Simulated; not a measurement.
AlP built on the wurtzite prototype, relaxed with r2SCAN, was run under altered settings. All numbers are computed, without spin polarisation but where a row says otherwise.

```xyz
4
Lattice="3.8666 0.0000 0.0000 -1.9333 3.3485 0.0000 0.0000 0.0000 6.3521" Properties=species:S:1:pos:R:3 pbc="T T T"
Al    0.0000    2.2324    0.0010
Al    1.9333    1.1162    3.1771
P     0.0000    2.2324    2.3810
P     1.9333    1.1162    5.5571
```

The base run's other keys:
```yaml
kpoints:
  mp_grid: { grid: [6, 6, 2] }
hamiltonian:
  xc: hse06
scf:
  occupations: { method: fixed }
  n_extra_bands: 5
```

It takes 11 iterations with 1641 plane waves at 420 eV and 14 k points, and leaves a mean stress of -0.14 GPa. The gap over this mesh is 2.669 eV. It ran on 4 threads of Intel(R) Xeon(R) Platinum 8488C (Sapphire Rapids), on a shared host.

Outcomes, with energy and stress as changes against the base:
```csv
setting,outcome,ΔF (meV/atom),Δ mean stress (GPa),gap on the mesh (eV),iterations,wall time
"PBE hybrid, exx coeff 0.5, omega 0.1 1/Å",converged,–,-1.6,4.053,15,8.6 s
"PBE hybrid, exx coeff 0.1, omega 0.3 1/Å",converged,–,+0.9,2.162,9,7.5 s
scf.mixing.ndim: 2,converged,0.0,0.0,2.669,11,7.8 s
```
A dash marks a value that wasn't obtained or can't be compared. Stress is positive in compression. The base took 12 s. The base's mesh is coarse for a hybrid, so its own values aren't converged.

- PBE hybrid, exx coeff 0.5, omega 0.1 1/Å. That is 50 % exact exchange, screened with ω = 0.1 1/Å, against HSE06's 25 % screened at 0.208 1/Å. The mean stress moves by -1.6 GPa and the gap on the mesh by +1.385 eV (to 4.053). Totals of different functionals aren't comparable. The program warns that on this mesh the truncation of the exchange isn't bounded, so part of the change can be an error of the mesh.
- PBE hybrid, exx coeff 0.1, omega 0.3 1/Å. That is 10 % exact exchange, screened with ω = 0.3 1/Å, against HSE06's 25 % screened at 0.208 1/Å. The mean stress moves by +0.9 GPa and the gap on the mesh by -0.507 eV (to 2.162). Totals of different functionals aren't comparable.

Within 1 meV an atom, 0.1 GPa and 0.005 eV of the base stay: scf.mixing.ndim: 2.

The stress of a hybrid is loosely converged in these runs.

The meshes of the hybrids are coarse, so their gaps aren't converged to the digits shown.
